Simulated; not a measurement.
Ta3N5 under strain: Electric field gradients

The cell is a refined structure from the COD, relaxed with PBE at fixed cell and then changed (z stretched by 1 %, ions relaxed).

```
Ta N
1.0
     1.94310   -5.10590    0.00000
     1.94310    5.10590    0.00000
     0.00000    0.00000   10.36502
Ta N
6 10
Direct
  0.80216 0.19784 0.75000
  0.19784 0.80216 0.25000
  0.86615 0.13385 0.05931
  0.13385 0.86615 0.55931
  0.13385 0.86615 0.94069
  0.86615 0.13385 0.44069
  0.23585 0.76415 0.75000
  0.76415 0.23585 0.25000
  0.95296 0.04704 0.61943
  0.04704 0.95296 0.11943
  0.04704 0.95296 0.38057
  0.95296 0.04704 0.88057
  0.69110 0.30890 0.57397
  0.30890 0.69110 0.07397
  0.30890 0.69110 0.42603
  0.69110 0.30890 0.92603
```

Atoms are numbered from 1 in the order listed; like atoms form one site, named after its first atom.

Computed with an electronic-structure code: DFT, PBE, plane waves and PAW, scalar-relativistic, 420 eV cutoff, Γ-centred 8×8×3 k-points, Fermi–Dirac smearing 0.02 eV.

C_Q = eQV_zz/h, which is 24.18 MHz for Q = 1 b and V_zz = 10²¹ V/m²; η = (V_xx − V_yy)/V_zz.

¹⁸¹Ta: I = 7/2, Q = 3170 mb; ¹⁴N: I = 1, Q = 20.44 mb. Quadrupole moments are those of Pyykkö's year-2017 table.

```csv
site,atoms (order as listed),first shell,"V_xx, V_yy, V_zz (10²¹ V/m²)",η,C_Q (MHz)
Ta1,"1, 2",6 N at 2.05–2.15 Å,"3.40, 5.77, -9.16",0.26,-702
Ta3,"3, 4, 5, 6",6 N at 1.95–2.26 Å,"-2.39, -9.48, 11.87",0.60,910
N7,"7, 8",4 Ta at 2.06–2.23 Å,"-0.40, -0.50, 0.90",0.10,0.445
N9,"9, 10, 11, 12",3 Ta at 1.95–2.05 Å,"0.37, 2.09, -2.46",0.70,-1.22
N13,"13, 14, 15, 16",4 Ta at 2.03–2.26 Å,"-0.31, -0.36, 0.67",0.07,0.332
```

Without spin–orbit coupling the gradients at and beside Ta can be off by some per cent, at some sites by more. With these PAW files V_zz is typically within 2 to 3 % of all-electron values, but misses above 10 % occur on Ta.

The relaxation (5 steps) took 51 s of wall time (3.3 min of CPU time) and 1.1 GiB at its peak, on 4 threads of Arm Neoverse V2 (aarch64; 8 cores open to the job, memory cap 8.0 GiB, no GPU), a shared host with a load of 0.4 a core.
